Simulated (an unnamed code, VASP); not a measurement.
MgTe2: VASP beside the unnamed code

File INCAR:

```
SYSTEM = MgTe2
PREC = Accurate
ENCUT = 520
EDIFF = 1E-6
ISMEAR = -1
SIGMA = 0.05
LREAL = .FALSE.
LASPH = .TRUE.
NELM = 60
ALGO = Fast
ISIF = 2
LWAVE = .FALSE.
LCHARG = .FALSE.
GGA = PE
NBANDS = 14
```

KPOINTS

```
regular mesh
0
G
  6 6 7
  0 0 0
```

File POSCAR:

```
MgTe2
1.0
    4.6869400000      0.0000000000      0.0000000000
    0.0000000000      4.6869400000      0.0000000000
    0.0000000000      0.0000000000      4.1728300000
Mg Te
1 2
Direct
    0.5000000000      0.5000000000      0.5000000000
    0.0000000000      0.5000000000      0.0000000000
    0.5000000000      0.0000000000      0.0000000000
```

File input.yaml:

```yaml
crystal:
  lattice:
    - [4.68694, 0.0, 0.0]
    - [0.0, 4.68694, 0.0]
    - [0.0, 0.0, 4.17283]
  atoms:
    - { symbol: Mg, position: [0.5, 0.5, 0.5] }
    - { symbol: Te, position: [0.0, 0.5, 0.0] }
    - { symbol: Te, position: [0.5, 0.0, 0.0] }
hamiltonian:
  xc: pbe
  pseudopotentials: { kind: paw }
kpoints:
  mp_grid: { grid: [6, 6, 7] }
scf:
  occupations: { method: fermi_dirac, width: 0.05 }
output:
  forces: true
  stress: true
  eigenvalues: true
  write_density: true
  write_potential: true
  elf: true
  volumetric_format: npy
```

Change from the starting cell: strain = 0.0.

Alike in both runs: task single point; functional PBE; k mesh 6 × 6 × 7; occupations fermi-dirac, width 0.05 eV; no spin polarisation.

|  | VASP | unnamed code |
| --- | --- | --- |
| version | VASP 6.6.1 | unnamed code |
| potentials or method | VASP PAW PBE potentials, release 64 (Mg, Te) | unnamed-code PAW |
| plane-wave cutoff (eV) | 520 | 420 |
| valence electrons in the cell | 14 | 42 |

|  | VASP | unnamed code | unnamed code less VASP |
| --- | --- | --- | --- |
| gap on the k mesh at the Fermi level (eV) | none | none | - |
| pressure (GPa) | 0.0 | 0.0 | +0.05 |
| largest component of the traceless stress (GPa) | 0.06 | 0.04 | -0.022 |

A gap of «none» marks a metal or a gap that the smearing closes. The functional is the same, so the differences come from potentials, cutoffs and numerics. The two sets of potentials don't hold the same shells in valence.

Spin-orbit coupling is left out, which matters for the levels of Te.

Cost of the runs:

- unnamed code: 3 s of wall time on 2 threads of an Arm Neoverse V2, started by `dft run input.yaml --threads 2 --pin off --max-ram 5632MiB --backend cpu --events-out ev --progress --plain --runs-dir out`.

Each run was timed once on a shared host, so it is rough. A time includes anything else that the run computed. The unnamed code was a development build.
